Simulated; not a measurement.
Method: DFT PBE, scalar-relativistic, plane waves, PAW. Cutoff 420 eV, Γ-centred meshes of about 0.25 Å⁻¹ or finer for metals and 0.3 Å⁻¹ for insulators (2π included), Gaussian smearing. No spin polarisation.

All energies are static (0 K, no zero-point motion).

Compare these two cells of SiW₇, each relaxed at this level.

A.

```
Si W
1.0
    -3.15530    3.15530    3.15530
     3.15530   -3.15530    3.15530
     3.15530    3.15530   -3.15530
Si W
1 7
Direct
  0.00000 0.00000 0.00000
  0.00000 0.50000 0.50000
  0.50000 0.50000 0.50000
  0.00000 0.50000 0.00000
  0.50000 0.00000 0.00000
  0.50000 0.00000 0.50000
  0.50000 0.50000 0.00000
  0.00000 0.00000 0.50000
```

B.

```
Si W
1.0
     3.19527    0.00000    0.00000
     0.00000    3.19527    0.00000
     0.00000    0.00000   12.28344
Si W
1 7
Cartesian
  0.0000 0.0000 0.0000
  0.0000 0.0000 2.9758
  1.5976 1.5976 4.5659
  1.5976 1.5976 10.8526
  1.5976 1.5976 1.4308
  0.0000 0.0000 9.3076
  1.5976 1.5976 7.7175
  0.0000 0.0000 6.1417
```

Task: Which arrangement of the elements on these sites is preferred, and by what margin?

Result: B is lower, by 74 meV/atom. The two share one framework of sites and differ in which element sits where. A has Si and W ordered on bcc sites, space group Im-3m (No. 229), 15.7 Å³/atom and no gap on its mesh; B has Si and W ordered on bcc sites, space group P4/mmm (No. 123), 15.7 Å³/atom and no gap. Counting W atoms around Si (those within 1.25 times the shortest such distance or 1.15 times the sum of covalent radii; a plus sign parts nearer from farther groups), A has Si 8+6 and B has Si 8+2. Even the lower one lies +0.05 eV/atom against the reference forms of the elements (uncorrected), so neither is stable at this level. Both come from trial cells of a structure search.

These runs have no spin–orbit coupling, which can matter for W. With atoms moved at random, A and B came back.

Wall times, where recorded: PBE cell relaxation (2 runs, 8 atoms), 25 s to 1.9 min each on one thread; PBE phonon run, 9.2 min on 3 threads. They ran on Intel Xeon 6975P-C (Granite Rapids). Launch command of the longest: `dft run input.yaml --threads 3 --pin off --max-ram 7680MiB --backend cpu --events-out ev --progress --plain --runs-dir out`. The times give a sense of scale, and aren't a controlled comparison. The hosts were shared with other jobs. The program was a development build.
